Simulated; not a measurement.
Kick test of a cell of CdIn2O4

The structure comes from a proposed guess, relaxed at this level; another structure or a mixture of phases may lie lower.

The calculation used an electronic-structure code, DFT PBE, scalar-relativistic, plane waves, PAW. Settings: cutoff 420 eV, Γ-centred mesh 12×12×4 on the computed 14-atom cell, Gaussian smearing of 0.02 eV; no spin polarisation.

The cell below (14 atoms, space group Cmcm (No. 63)) is relaxed within its symmetry.

```cif
data_structure
_symmetry_space_group_name_H-M 'P 1'
_symmetry_Int_Tables_number 1
_cell_length_a 5.5690
_cell_length_b 5.5690
_cell_length_c 10.6125
_cell_angle_alpha 90.000
_cell_angle_beta 90.000
_cell_angle_gamma 146.450
_cell_volume 181.90
loop_
_atom_site_label
_atom_site_type_symbol
_atom_site_fract_x
_atom_site_fract_y
_atom_site_fract_z
_atom_site_occupancy
Cd1 Cd 0.38712 0.61288 0.75000 1
Cd2 Cd 0.61288 0.38712 0.25000 1
In1 In 0.86724 0.13276 0.07280 1
In2 In 0.86724 0.13276 0.42720 1
In3 In 0.13276 0.86724 0.57280 1
In4 In 0.13276 0.86724 0.92720 1
O1 O 0.96178 0.03822 0.25000 1
O2 O 0.22858 0.77142 0.11212 1
O3 O 0.22858 0.77142 0.38788 1
O4 O 0.03822 0.96178 0.75000 1
O5 O 0.77142 0.22858 0.88788 1
O6 O 0.77142 0.22858 0.61212 1
O7 O 0.50000 0.50000 0.50000 1
O8 O 0.50000 0.50000 0.00000 1
```

For the test it was strained at random (σ = 1.5 % a component), the atoms were moved at random (σ = 0.15 Å), and all was relaxed again on a coarse 4×4×2 mesh (in the run’s order of axes) with 0.10 eV smearing, with no symmetry imposed.

Task: Is the structure stable against such a distortion?

Result: It returns, within 1 meV/atom of the unmoved cell on that mesh and with the same symmetry when read at 0.1 Å (C2 at 0.01 Å, so small strains and shifts remain). No instability shows in this cell; modes of other wave vectors, which need another repeat, aren't tested.

Wall time of the runs with 14 atoms in the input, where recorded: PBE single point, 5.4 s; PBE cell relaxation (2 runs), 2.3 to 8.6 min each. They ran on one thread of Intel Xeon 6975P-C (Granite Rapids). Launch command: `dft run input.yaml --threads 1 --pin off --max-ram 2560MiB --backend cpu --events-out ev --progress --plain --runs-dir out`. The times give a sense of scale, and aren't a controlled comparison. The hosts were shared, and the program was a development build.
